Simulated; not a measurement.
The calculation used an electronic-structure code, DFT PBE, scalar-relativistic, plane waves, PAW. Settings: cutoff 420 eV, Γ-centred meshes spaced at most about 0.3 Å⁻¹, and about 0.25 Å⁻¹ or finer for metals (2π included), Gaussian smearing. No spin polarisation.

Formation energies are uncorrected and refer to the elements' standard structures at the same level (N₂ as a molecule).

These are static total energies at zero pressure. Only the structures computed here compete, so a lower one can exist. These runs have no spin–orbit coupling, which can matter for I. The reference form of I is held partly by dispersion forces, which this level lacks.

A search for Na4IN gave 5 distinct relaxed structures. Coordination counts I or N atoms around Na (for each partner element, those within 1.25 times its shortest distance or 1.15 times the sum of covalent radii, where it is the nearest in units of that sum or under 1.3; a plus sign parts groups by distance over the sum of covalent radii; a slash parts the counts of unlike sites). Cells relaxed within their symmetry can be saddle points.

Task: Which structure of Na4IN came out lowest?

Result: The one with space group R-3m (No. 166), reached from: Mg4SiSn type (R-3m). It has a = 4.524 Å, c = 25.395 Å, 25.0 Å³/atom, no gap on the mesh. Around Na on its first site lie 1 N at 2.33 Å, 3 I at 3.23 Å and 3 Na at 3.29 Å; Na on its second site is surrounded by 3 N at 2.63 Å, 3 Na at 2.70 Å and 3 Na at 3.29 Å; I has 6 Na at 3.23 Å; around N lie 2 Na at 2.33 Å and 6 Na at 2.63 Å. Its energy over the elements is −0.25 eV/atom. Whether it is stable depends on the other phases of the system, which aren't compared here. An observed structure of this formula, if there is one, may be missing.

```yaml
crystal:
  lattice:
    - [2.26179, 1.30584, 8.46517]
    - [-2.26179, 1.30584, 8.46517]
    - [0.00000, -2.61169, 8.46517]
  atoms:
    - { symbol: Na, position: [0.59194, 0.59194, 0.59194] }
    - { symbol: Na, position: [0.15324, 0.15324, 0.15324] }
    - { symbol: Na, position: [0.84676, 0.84676, 0.84676] }
    - { symbol: Na, position: [0.40806, 0.40806, 0.40806] }
    - { symbol: I, position: [0.00000, 0.00000, 0.00000] }
    - { symbol: N, position: [0.50000, 0.50000, 0.50000] }
```

Task: How much higher is the P4/mmm structure with 28.8 Å³/atom and coordination Na 2/1+4 (reached from: RbAlF4 type (P4/mmm))?

Result: 22 meV/atom. It has no gap on its mesh.

Task: How much higher is the P4/mmm structure with 24.2 Å³/atom and coordination Na 4 (reached from: Na4TeSe type (P4/mmm))?

Result: 27 meV/atom. It has no gap on its mesh.

Some types were kept out of the candidates beforehand, so the set may lack a known form.
